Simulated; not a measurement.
Structure: La5LuO9 on the sites of the B-type structure (relaxed group Cm), at its r2SCAN minimum. La is surrounded by 7 O at 2.37–2.64 Å; La is surrounded by 6 O at 2.34–2.66 Å; La is surrounded by 7 O at 2.37–2.78 Å; La is surrounded by 7 O at 2.37–2.83 Å; Lu is surrounded by 6 O at 2.17–2.55 Å; O is surrounded by 1 Lu at 2.18 Å and 4 La at 2.58–2.63 Å; O is surrounded by 1 Lu at 2.17 Å and 3 La at 2.42–2.45 Å (further sites aren't listed).

Space group Cm (No. 8). a = 14.717 Å, b = 3.695 Å, c = 9.112 Å, α = 90.00°, β = 100.96°, γ = 90.00°
```csv
atom,site,symmetry,x,y,z
La,2a,m,0.1314,0.5000,0.4871
La,2a,m,0.3648,0.0000,0.5050
La,2a,m,0.0380,0.0000,0.8115
La,2a,m,0.1922,0.5000,0.1403
La,2a,m,0.3162,0.0000,0.8679
Lu,2a,m,0.4729,0.5000,0.1816
O,2a,m,0.1204,0.0000,0.2791
O,2a,m,0.3357,0.5000,0.0420
O,2a,m,0.2853,0.5000,0.3867
O,2a,m,0.4641,0.0000,0.3180
O,2a,m,0.0220,0.5000,0.6485
O,2a,m,0.0057,0.5000,0.0055
O,2a,m,0.1814,0.0000,0.9749
O,2a,m,0.1957,0.0000,0.6340
O,2a,m,0.3743,0.5000,0.7181
```

The questions ask for values computed with a plane-wave code on this geometry. (Calculated; non-magnetic; the phase may be known or hypothetical.)

Given (8×8×4 mesh): With r2SCAN the valence top lies at k = (0.115, -0.401, 0.339) and the conduction bottom at Y₂, 3.79 eV higher; the smallest vertical gap, at Y₂, is 4.02 eV.

Q: How does the gap change from r2SCAN to PBE+SOC (8×8×4)?

A: The PBE+SOC gap is indirect, 3.33 eV (k = (0.115, -0.401, 0.339) to Y₂), below the direct gap of 3.57 eV at Y₂–Γ (0.25 of the way from Y₂). The gap differs by -0.46 eV from r2SCAN's.

Q: How does the gap change from r2SCAN to HSE06 (4×4×2)?

A: HSE06 gives an indirect gap of 4.87 eV, from k = (0.115, -0.401, 0.339) to Y₂; the least direct gap is 5.14 eV at Y₂. The gap differs by +1.08 eV from r2SCAN's.

Q: Estimate the gap with PBE0 on 4×4×2.

A: PBE0 gives an indirect gap of 5.61 eV, from k = (0.115, -0.401, 0.339) to Y₂; the least direct gap is 5.89 eV at Y₂. The gap differs by +1.82 eV from r2SCAN's.

Q: What are ε∞ and the Born charges with r2SCAN?

A: ε∞: a tensor with principal values 4.22, 4.33, 4.42. Born charges, averaged over directions: La +4.04 to +4.12, Lu +3.73, O -2.77 to -2.53 e. The program notes that the ground state's band table doesn't vouch for all the bands that the response reads.

Only the levels marked +SOC include spin-orbit coupling.

Where an edge lies off the special points, it is a point of the mesh or the k point where a search put PBE's edge or least direct gap, reused for the other functionals, whose own edges may lie a little apart.

Coordinates of k points refer to the reciprocal vectors of the primitive cell of the runs.

The meshes of the hybrids are coarse, so their gaps aren't converged to the digits shown.

PBE's own run along the path (3.37 eV) came before the search for the edges and missed one, so it isn't listed.

Timing: 8 timed runs behind this (inputs of 15 atoms) took 16 s to 4.4 min of wall time each (median 63 s), on one NVIDIA H100 GPU, with 2 threads of AMD EPYC 7R13 (Zen 3). Of these: PBE band structure, 16 s; r2SCAN single point, 18 s; r2SCAN relaxation, 57 s; PBE relaxation, 69 s; HSE06 single point, 2.3 min; PBE0 single point, 2.6 min. The times give a sense of scale, and aren't a controlled comparison. The hosts were shared, and the program was a development build.
